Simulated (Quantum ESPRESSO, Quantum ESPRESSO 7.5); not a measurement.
## Si(111), Cl on both faces: a series in the number of bilayers

Wanted: a table for Si(111), Cl on both faces against the number of bilayers, and what can be fitted to it.

Method: plane-wave DFT, PBE, GBRV ultrasoft pseudopotentials, in Quantum ESPRESSO 7.5.

### Step 1. Set-up

The structure is cubic, space group Fd-3m (No. 227). The conventional cell has a = 5.470 Å, b = 5.470 Å, c = 5.470 Å, α = 90.00°, β = 90.00°, γ = 90.00°. Nearest to Si lie 4 Si at 2.37 Å.

Set-up: All atoms relax in a periodic cell with 16 Å of vacuum in the starting cell; runs with a sawtooth field of 0 and 0.1 V/Å and a dipole correction follow on the relaxed atoms, and bands along a path. Fermi-Dirac smearing of 0.002 Ry. The slabs take the lattice constants of the bulk relaxed by the same program.

Members 4, 5, 6 and 7 took the same steps and show in the table alone.

### Step 2. Relaxing cell and ions of the reference

The bulk crystal is relaxed in cell and atoms; the members are built on its lattice constants.

ref.vc.in reads:

```
&control
  prefix = 'ref.vc'
  outdir = './out'
  pseudo_dir = './pseudo'
  nstep = 40
  forc_conv_thr = 0.0003
  calculation = 'vc-relax'
/
&system
  ibrav = 0
  nat = 6
  ntyp = 1
  ecutwfc = 50
  ecutrho = 250
  occupations = 'smearing'
  smearing = 'fd'
  degauss = 0.002
/
&electrons
  conv_thr = 1e-09
  mixing_beta = 0.4
  electron_maxstep = 120
/
&ions
/
&cell
  press_conv_thr = 0.3
/
ATOMIC_SPECIES
  Si  28.0850  si_pbe_v1.uspp.F.UPF
CELL_PARAMETERS angstrom
  3.86787409309041 0.00000000000000 0.00000000000000
  -1.93393704654521 3.34967722325600 0.00000000000000
  0.00000000000000 0.00000000000000 9.47431791740176
ATOMIC_POSITIONS crystal
  Si  0.000000000000 0.000000000000 0.000000000000
  Si  0.333333333333 0.666666666667 0.083333333333
  Si  0.333333333333 0.666666666667 0.333333333333
  Si  0.666666666667 0.333333333333 0.416666666667
  Si  0.666666666667 0.333333333333 0.666666666667
  Si  0.000000000000 0.000000000000 0.750000000000
K_POINTS automatic
  7 7 3 0 0 0
```

On the command line:

```
$ OMP_NUM_THREADS=1 mpirun -n 4 pw.x -nk 4 -in ref.vc.in > ref.vc.out
```

The log of the run:

```text
Program PWSCF v.7.5 starts
[citation notice left out]

     Parallel version (MPI & OpenMP), running on       4 processor cores
     Number of MPI processes:                 4
     Threads/MPI process:                     1

     MPI processes distributed on     1 nodes
[...]
Current dimensions of program PWSCF are:
     Max number of different atomic species (ntypx) = 10
     Max number of k-points (npk) =  40000
     Max angular momentum in pseudopotentials (lmaxx) =  4
     Found identity + (  0.3333 -0.3333  0.3333) symmetry
     This is a supercell, fractional translations are disabled
     Message from routine setup:
     using ibrav=0 with symmetry is DISCOURAGED, use correct ibrav instead

     K-points division:     npool     =       4
     Subspace diagonalization in iterative solution of the eigenvalue problem:
     a serial algorithm will be used

     G-vector sticks info
     --------------------
     sticks:   dense  smooth     PW     G-vecs:    dense   smooth      PW
     Sum         925     745    211                55459    39597    6145

     Using Slab Decomposition

     bravais-lattice index     =            0
     lattice parameter (alat)  =       7.3092  a.u.
     unit-cell volume          =     828.3614 (a.u.)^3
     number of atoms/cell      =            6
     number of atomic types    =            1
     number of electrons       =        24.00
     number of Kohn-Sham states=           16
     kinetic-energy cutoff     =      50.0000  Ry
     charge density cutoff     =     250.0000  Ry
     scf convergence threshold =      1.0E-09
     mixing beta               =       0.4000
     number of iterations used =            8  plain     mixing
     energy convergence thresh.=      1.0E-04
     force convergence thresh. =      3.0E-04
     press convergence thresh. =      3.0E-01
     Exchange-correlation= SLA  PW   PBE  PBE
                           (   1   4   3   4   0   0   0)
     nstep                     =           40

     celldm(1)=   7.309223  celldm(2)=   0.000000  celldm(3)=   0.000000
     celldm(4)=   0.000000  celldm(5)=   0.000000  celldm(6)=   0.000000

     crystal axes: (cart. coord. in units of alat)
               a(1) = (   1.000000   0.000000   0.000000 )
               a(2) = (  -0.500000   0.866025   0.000000 )
               a(3) = (   0.000000   0.000000   2.449490 )

     reciprocal axes: (cart. coord. in units 2 pi/alat)
               b(1) = (  1.000000  0.577350 -0.000000 )
               b(2) = (  0.000000  1.154701  0.000000 )
               b(3) = (  0.000000 -0.000000  0.408248 )

     PseudoPot. # 1 for Si read from file:
     ./pseudo/si_pbe_v1.uspp.F.UPF
     Pseudo is Ultrasoft + core correction, Zval =  4.0
     Generated by new atomic code, or converted to UPF format
     Using radial grid of  899 points,  6 beta functions with:
                l(1) =   0
                l(2) =   0
                l(3) =   1
                l(4) =   1
                l(5) =   2
                l(6) =   2
     Q(r) pseudized with  8 coefficients,  rinner =    0.900   0.900   0.900
                                                       0.900   0.900

     atomic species   valence    mass     pseudopotential
     Si                4.00    28.08500     Si( 1.00)

      6 Sym. Ops. (no inversion) found

   Cartesian axes

     site n.     atom                  positions (alat units)
         1        Si     tau(   1) = (   0.0000000   0.0000000   0.0000000  )
         2        Si     tau(   2) = (  -0.0000000   0.5773503   0.2041241  )
         3        Si     tau(   3) = (  -0.0000000   0.5773503   0.8164966  )
         4        Si     tau(   4) = (   0.5000000   0.2886751   1.0206207  )
         5        Si     tau(   5) = (   0.5000000   0.2886751   1.6329932  )
         6        Si     tau(   6) = (   0.0000000   0.0000000   1.8371173  )

     number of k points=    20  Fermi-Dirac smearing, width (Ry)=  0.0020
                       cart. coord. in units 2pi/alat
        k(    1) = (   0.0000000   0.0000000   0.0000000), wk =   0.0136054
        k(    2) = (   0.0000000   0.0000000   0.1360828), wk =   0.0272109
        k(    3) = (   0.0000000   0.1649572   0.0000000), wk =   0.0816327
        k(    4) = (   0.0000000   0.1649572   0.1360828), wk =   0.0816327
        k(    5) = (   0.0000000   0.3299144   0.0000000), wk =   0.0816327
        k(    6) = (   0.0000000   0.3299144   0.1360828), wk =   0.0816327
        k(    7) = (   0.0000000   0.4948717   0.0000000), wk =   0.0816327
        k(    8) = (   0.0000000   0.4948717   0.1360828), wk =   0.0816327
        k(    9) = (   0.1428571   0.2474358   0.0000000), wk =   0.0816327
        k(   10) = (   0.1428571   0.2474358   0.1360828), wk =   0.1632653
[...]
k(   20) = (  -0.1428571  -0.4123930   0.1360828), wk =   0.1632653

     Dense  grid:    55459 G-vectors     FFT dimensions: (  40,  40,  96)

     Smooth grid:    39597 G-vectors     FFT dimensions: (  36,  36,  81)

     Estimated max dynamical RAM per process >      94.60 MB

     Estimated total dynamical RAM >     337.78 MB

     Initial potential from superposition of free atoms

     starting charge      23.9960, renormalised to      24.0000
     Starting wfcs are   24 randomized atomic wfcs

     total cpu time spent up to now is        0.9 secs

     per-process dynamical memory:    49.6 Mb

     Self-consistent Calculation

     iteration #  1     ecut=    50.00 Ry     beta= 0.40
     Davidson diagonalization with overlap
     ethr =  1.00E-02,  avg # of iterations =  3.0

     Threshold (ethr) on eigenvalues was too large:
     Diagonalizing with lowered threshold

     Davidson diagonalization with overlap
     ethr =  6.29E-04,  avg # of iterations =  1.4

     total cpu time spent up to now is        2.8 secs

     total energy              =     -57.58377311 Ry
     estimated scf accuracy    <       0.16128790 Ry

     iteration #  2     ecut=    50.00 Ry     beta= 0.40
[...]
total energy              =     -57.57652285 Ry
     estimated scf accuracy    <       0.04737404 Ry

     iteration #  3     ecut=    50.00 Ry     beta= 0.40
[...]
total energy              =     -57.57907452 Ry
     estimated scf accuracy    <       0.00067857 Ry

     iteration #  4     ecut=    50.00 Ry     beta= 0.40
[...]
total energy              =     -57.57943090 Ry
     estimated scf accuracy    <       0.00001943 Ry

[...]
NEW-OLD atomic charge density approx. for the potential
     New effective cutoffs (rho, wfc):  250.02   50.05

     total cpu time spent up to now is       18.5 secs

     per-process dynamical memory:    53.0 Mb

     Self-consistent Calculation

     iteration #  1     ecut=    50.00 Ry     beta= 0.40
     Davidson diagonalization with overlap
     ethr =  1.00E-06,  avg # of iterations =  1.9

     Threshold (ethr) on eigenvalues was too large:
     Diagonalizing with lowered threshold

     Davidson diagonalization with overlap
     ethr =  2.70E-10,  avg # of iterations =  3.8

     total cpu time spent up to now is       20.4 secs

     total energy              =     -57.57945401 Ry
     estimated scf accuracy    <       0.00000007 Ry

[...]
iteration #  7     ecut=    50.00 Ry     beta= 0.40
[...]
End of self-consistent calculation

[...]
the Fermi energy is     6.3326 ev

!    total energy              =     -57.57945401 Ry
     estimated scf accuracy    <          2.8E-12 Ry
     smearing contrib. (-TS)   =      -0.00000001 Ry
     internal energy E=F+TS    =     -57.57945401 Ry

     The total energy is F=E-TS. E is the sum of the following terms:
     one-electron contribution =      14.85301611 Ry
     hartree contribution      =       3.40456695 Ry
     xc contribution           =     -25.79112762 Ry
     ewald contribution        =     -50.04590944 Ry

     convergence has been achieved in   7 iterations

     Forces acting on atoms (cartesian axes, Ry/au):

     atom    1 type  1   force =     0.00000000    0.00000000    0.00010799
     atom    2 type  1   force =    -0.00000000    0.00000000   -0.00010821
     atom    3 type  1   force =     0.00000000    0.00000000    0.00010781
     atom    4 type  1   force =    -0.00000000   -0.00000000   -0.00010865
     atom    5 type  1   force =     0.00000000   -0.00000000    0.00010872
     atom    6 type  1   force =    -0.00000000    0.00000000   -0.00010765

     Total force =     0.000265     Total SCF correction =     0.000001

     Computing stress (Cartesian axis) and pressure

          total   stress  (Ry/bohr**3)                   (kbar)     P=       -0.12
   0.00000031   0.00000000  -0.00000000            0.05        0.00       -0.00
   0.00000000   0.00000031  -0.00000000            0.00        0.05       -0.00
  -0.00000000  -0.00000000  -0.00000297           -0.00       -0.00       -0.44

     Energy error            =      1.8E-06 Ry
     Gradient error          =      1.1E-04 Ry/Bohr
     Cell gradient error     =      4.4E-01 kbar

     number of scf cycles    =   3
     number of bfgs steps    =   2

     enthalpy           old  =     -57.5794522479 Ry
     enthalpy           new  =     -57.5794540118 Ry

     CASE: enthalpy          _new < enthalpy          _old

     new trust radius        =       0.0012369169 bohr
     new conv_thr            =            1.0E-11 Ry

     new unit-cell volume =    827.28006 a.u.^3 (   122.59026 Ang^3 )
     density =      2.28254 g/cm^3

CELL_PARAMETERS (angstrom)
   3.866999056  -0.000000000  -0.000000000
  -1.933499528   3.348919419  -0.000000000
  -0.000000000  -0.000000000   9.466233040

ATOMIC_POSITIONS (crystal)
Si               0.0000000000        0.0000000000        0.0000322696
Si               0.3333333333        0.6666666667        0.0833011075
Si               0.3333333333        0.6666666667        0.3333657195
Si               0.6666666667        0.3333333333        0.4166344705
Si               0.6666666667        0.3333333333        0.6666988484
Si               0.0000000000        0.0000000000        0.7499675845

[...]
NEW-OLD atomic charge density approx. for the potential
     New effective cutoffs (rho, wfc):  250.10   50.07

     total cpu time spent up to now is       27.2 secs

     per-process dynamical memory:    53.0 Mb

[...]
!    total energy              =     -57.57945441 Ry
[...]
Total force =     0.000159     Total SCF correction =     0.000001
[...]
Self-consistent Calculation

     iteration #  1     ecut=    50.00 Ry     beta= 0.40
     Davidson diagonalization with overlap
     c_bands:  2 eigenvalues not converged
     ethr =  1.00E-06,  avg # of iterations = 17.4

     total cpu time spent up to now is       38.3 secs

     total energy              =     -57.58438617 Ry
     estimated scf accuracy    <       0.16494077 Ry

[...]
iteration # 11     ecut=    50.00 Ry     beta= 0.40
[...]
End of self-consistent calculation

          k = 0.0000 0.0000 0.0000 (  4907 PWs)   bands (ev):

    -5.8369  -4.4851  -4.4851   0.7135   0.7135   4.9954   4.9954   4.9954
     4.9954   5.9811   5.9811   5.9874   7.6699   7.6699   8.5387   8.5444

          k = 0.0000 0.0000 0.1362 (  4978 PWs)   bands (ev):

    -5.6781  -5.2118  -3.7125  -0.6551   2.5965   4.6479   4.8209   4.8209
     5.3300   5.3300   5.7480   5.7480   7.4694   8.0424   8.4685   8.8818

          k = 0.0000 0.1650 0.0000 (  4938 PWs)   bands (ev):

    -5.6042  -4.2616  -4.2544   0.7582   0.7722   3.3716   3.9751   4.3260
     4.3267   5.0045   5.4629   5.6652   8.1344   8.4904   8.5816   8.8246

          k = 0.0000 0.1650 0.1362 (  4937 PWs)   bands (ev):

    -5.4474  -4.9799  -3.4852  -0.5528   2.5101   3.3241   3.6260   4.5282
     4.5394   4.5896   5.0037   5.7241   8.0158   8.2627   8.5774   8.9887

          k = 0.0000 0.3300 0.0000 (  4926 PWs)   bands (ev):

    -4.9251  -3.6545  -3.5671   0.2761   0.3504   2.0230   2.2362   2.9301
     3.6274   4.5646   4.7364   4.8255   7.2239   8.3049   8.3507   8.6986

          k = 0.0000 0.3300 0.1362 (  4934 PWs)   bands (ev):

    -4.7847  -4.2917  -2.8670  -0.5632   1.3882   1.5287   1.8029   3.7565
     3.7918   4.0544   5.0310   5.1594   6.9203   7.7426   7.8278   8.4371

[...]
the Fermi energy is     6.3348 ev

!    total energy              =     -57.57945407 Ry
     estimated scf accuracy    <          2.4E-12 Ry
     smearing contrib. (-TS)   =      -0.00000001 Ry
     internal energy E=F+TS    =     -57.57945406 Ry

     The total energy is F=E-TS. E is the sum of the following terms:
     one-electron contribution =      14.85874052 Ry
     hartree contribution      =       3.40390231 Ry
     xc contribution           =     -25.79200910 Ry
     ewald contribution        =     -50.05008779 Ry

     convergence has been achieved in  11 iterations

     Forces acting on atoms (cartesian axes, Ry/au):

     atom    1 type  1   force =     0.00000000    0.00000000    0.00006479
     atom    2 type  1   force =    -0.00000000   -0.00000000   -0.00006503
     atom    3 type  1   force =     0.00000000    0.00000000    0.00006453
     atom    4 type  1   force =    -0.00000000   -0.00000000   -0.00006552
     atom    5 type  1   force =     0.00000000   -0.00000000    0.00006560
     atom    6 type  1   force =    -0.00000000    0.00000000   -0.00006436

     Total force =     0.000159     Total SCF correction =     0.000002

     Computing stress (Cartesian axis) and pressure

          total   stress  (Ry/bohr**3)                   (kbar)     P=        0.11
   0.00000128   0.00000000   0.00000000            0.19        0.00        0.00
   0.00000000   0.00000128   0.00000000            0.00        0.19        0.00
   0.00000000   0.00000000  -0.00000037            0.00        0.00       -0.05

[...]
=------------------------------------------------------------------------------=
   JOB DONE.
=------------------------------------------------------------------------------=
```

Run time: 50 s. Hardware: 4 MPI ranks of Arm Neoverse V1, shared host; peak memory 0.47 GiB.

Little changed from the start: no atom moved by 0.005 Å and no cell edge by 0.1 %.

 The last row is no step: it is a fresh SCF in the final cell with a new plane-wave basis, +0 meV from the row before.

This step gave:

```
free energy  : -783.4084 eV
Fermi energy : 6.335 eV
```

[end of part 1 of 11]

[Logs are printed without paths, hosts, clocks, repeated set-up lines and the standing remarks that a program may print on its own settings, such as how far it seeks lower states.]

[Hosts, paths, dates, database ids (printed as entryN), source tags and the programs' standing remarks are cut or masked in the printed files.]

[Maps of the electrostatic potential energy from the unnamed code leave out the sawtooth potential of an applied field or a dipole correction, so their vacuum need not be flat; planar profiles and work functions include it.]
